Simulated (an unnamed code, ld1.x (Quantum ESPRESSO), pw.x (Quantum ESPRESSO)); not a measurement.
silver (Ag): does the TM potential hold in the solid?

Ag (Z = 47), norm-conserving Troullier–Martins (Kleinman–Bylander form), made with ld1.x (Quantum ESPRESSO) 7.5 (PBE, scalar-relativistic). Core [Kr], reference 4d10 5s1 5p0. Waves: 5s (bound): rc 2.75 bohr; 5p (bound, empty): rc 3.65 bohr; 4d (bound): rc 1.25 bohr. Local part: all-electron potential smoothed inside 2.95 bohr (lloc = -2). Core correction: Bessel-smoothed model core, default radius (core density twice the valence density).

Crystal test: fcc Ag in pw.x 7.5, no spin, 14³ k-points, Fermi–Dirac smearing 0.01 Ry, cutoffs 110/440 Ry. The reference is all-electron LAPW (unnamed code) with the same functional, mesh and smearing; V0 and B0 come from Birch–Murnaghan fits to the pressures at five volumes. Errors are pseudo minus all-electron; Δ is the rms difference of the E(V) curves that follow from these fits, minima aligned, over ±6 % about the mean V0. Mesh and smearing are coarse, so the numbers serve the comparison and aren't converged zero-temperature values; the lattice is a test structure that the element need not adopt.

| V (Å³/atom) | P all-electron (GPa) | P pseudo (GPa) |
| --- | --- | --- |
| 16.982 | 5.22 | 13.24 |
| 17.429 | 2.32 | 9.43 |
| 17.876 | -0.12 | 6.18 |
| 18.323 | -2.19 | 3.43 |
| 18.770 | -3.93 | 1.09 |

All-electron: a0 = 4.149 Å (V0 = 17.85 Å³/atom), B0 = 90.5 GPa.

Pseudopotential: mean pressure error (GPa): +6.41. The pressure does not cross zero within the volumes sampled, so no fit is given. The largest radius (3.65 bohr) exceeds half the bond length (2.77 bohr), so the spheres overlap, which is one possible source of error among others. This is a poor potential for the solid. Atomic configuration tests: 2 of 7 tests not solved or not reliable.

Q: At the middle volume, how do free energy and pressure move when the wave cutoff is lowered (ecutrho kept at four times it)?

A:

| cutoff (Ry) | shift of F (meV/atom) | shift of P (GPa) |
| --- | --- | --- |
| 50 | +4027.1 | -156.78 |
| 66 | +420.7 | -25.69 |
| 88 | +4.4 | -0.71 |

The run at the middle volume (104 k-points, 6 iterations) took about 28 s on one core of a shared host (Neoverse-V2, 96 threads, 742 GiB, load 39).
